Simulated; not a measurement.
In LuN (rock salt type) the Lu atom of the primitive cell, with all its periodic images, is moved by 0.02 Å along x.

```
Lu N
1.0
     0.00000    2.38000    2.38000
     2.38000    0.00000    2.38000
     2.38000    2.38000    0.00000
Lu N
1 1
Direct
  0.99580 0.00420 0.00420
  0.50000 0.50000 0.50000
```

These are results of an electronic-structure code, PBE, plane waves, PAW datasets (earlier set, tuned by hand), not measurements.

Cutoff 870 eV; k-mesh 8×8×8 Γ-centred; Fermi–Dirac smearing of 0.1 eV; no spin polarisation; no spin–orbit coupling.

Q: What force results, and what does it mean for the zone-centre vibration?

A: The force on it along the displacement is -0.0438 eV/Å, a force constant of 2.19 eV/Å². With the reduced mass of 12.97 u the zone-centre optical mode lies at 214 cm⁻¹ (6.42 THz) in this finite-step estimate.

```csv
atom,Fx (eV/Å),Fy (eV/Å),Fz (eV/Å)
Lu1,-0.0438,0.0000,0.0000
N2,0.0437,0.0000,0.0000
```

The k-mesh is modest, so these values aren't fully converged in k.
